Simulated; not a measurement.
Method: DFT PBE, scalar-relativistic, plane waves, PAW. Settings: cutoff 420 eV, Γ-centred meshes spaced at most about 0.3 Å⁻¹, and about 0.25 Å⁻¹ or finer for metals (2π included), Gaussian smearing. No spin polarisation in the final relaxations.

All energies are static (0 K, no zero-point motion). All come from trial cells, and lower structures may exist.

Question: Order these relaxed structures of Sc3SiF by energy, lowest first, with the energy over the lowest of them.
1.

```
CELL_PARAMETERS angstrom
6.28550 0.00000 0.00000
-3.14275 5.44340 0.00000
0.00000 0.00000 4.85316
ATOMIC_POSITIONS crystal
Sc 0.81913 0.63826 0.25000
Sc 0.81913 0.18087 0.25000
Sc 0.63826 0.81913 0.75000
Sc 0.18087 0.36174 0.75000
Sc 0.36174 0.18087 0.25000
Sc 0.18087 0.81913 0.75000
Si 0.33333 0.66667 0.25000
Si 0.66667 0.33333 0.75000
F 0.00000 0.00000 0.50000
F 0.00000 0.00000 0.00000
```

2.

```
CELL_PARAMETERS angstrom
5.01862 0.00000 0.00000
0.00000 5.01862 0.00000
0.00000 0.00000 5.16364
ATOMIC_POSITIONS crystal
Sc 0.50000 0.00000 0.79263
Sc 0.00000 0.50000 0.79263
Sc 0.50000 0.50000 0.28472
Si 0.50000 0.50000 0.78438
F 0.00000 0.00000 0.79241
```

3.

```
CELL_PARAMETERS angstrom
4.38232 0.00000 0.00000
0.00000 4.38232 0.00000
0.00000 0.00000 4.43363
ATOMIC_POSITIONS crystal
Sc 0.00000 0.50000 0.47094
Sc 0.50000 0.50000 0.01031
Sc 0.50000 0.00000 0.47094
Si 0.00000 0.00000 0.02334
F 0.50000 0.50000 0.52438
```

4.

```
CELL_PARAMETERS angstrom
3.51747 0.00000 0.00000
-1.75874 3.04622 0.00000
0.00000 0.00000 10.07049
ATOMIC_POSITIONS crystal
Sc 0.00000 0.00000 0.81302
Sc 0.00000 0.00000 0.18698
Sc 0.66667 0.33333 0.50000
Si 0.66667 0.33333 0.00000
F 0.33333 0.66667 0.50000
```

Answer: 1 (0 meV/atom), 3 (178 meV/atom), 4 (331 meV/atom), 2 (495 meV/atom). Forms: 1 P6_3/mmc; 3 P4mm; 4 P-6m2; 2 P4mm. Counting Sc or Si atoms around F (for each partner element, those within 1.25 times its shortest distance or 1.15 times the sum of covalent radii, where it is the nearest in units of that sum or under 1.3): cell 1 has F 6; cell 3 has F 6; cell 4 has F 3; cell 2 has F 4.

Cells relaxed within their symmetry can be saddle points. Some types were kept out of the candidates beforehand, so the set may lack a known form.

Time and hardware: 4 of the runs behind this (PBE cell relaxation; inputs of 5 to 10 atoms) took 82 to 94 s of wall time each, on one thread of Intel Xeon at 2.7 GHz. Launch command: `dft run input.yaml --threads 1 --pin off --max-ram 2560MiB --backend cpu --events-out ev --progress --plain --runs-dir out`. The hosts were shared, and the program was a development build.
